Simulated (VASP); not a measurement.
# CoPtO₂: kinetic-energy density

CoPtO₂, R-3m (no. 166), 4 atoms in the cell. PBE; PAW potentials Pt, Co, O (PBE set).

## Input

INCAR:
```
  ALGO = Normal
  EDIFF = 1E-7
  ENCUT = 520
  ISIF = 2
  ISMEAR = 0
  ISPIN = 2
  LASPH = T
  LCHARG = T
  LMAXMIX = 4
  LORBIT = 11
  LREAL = F
  LTAU = T
  LWAVE = F
  MAGMOM = 0 2 0 0
  NELM = 100
  PREC = Accurate
  SIGMA = 0.02
```

KPOINTS:
```
k-points
0
Gamma
  9 9 9
```

POSCAR:
```
CoPtO2
1.0
    1.4122699173      0.8153744169      5.9393891094
   -1.4122699173      0.8153744169      5.9393891094
    0.0000000000     -1.6307488338      5.9393891094
Pt Co O
1 1 2
Direct
    0.0000000000      0.0000000000      0.0000000000
    0.5000000000      0.5000000000      0.5000000000
    0.1122440300      0.1122440300      0.1122440300
    0.8877559700      0.8877559700      0.8877559700
```

Commands:
```
cat potpaw_PBE.64/Pt/POTCAR potpaw_PBE.64/Co/POTCAR potpaw_PBE.64/O/POTCAR > POTCAR
mpirun -np 1 vasp_std > vasp.out
```

## Result

- Kinetic energy of the pseudo orbitals (eV): 363.99

VASP 6.6.1 took 1022 s on 1 core (Intel Xeon Platinum 8488C (Sapphire Rapids)), a shared host.
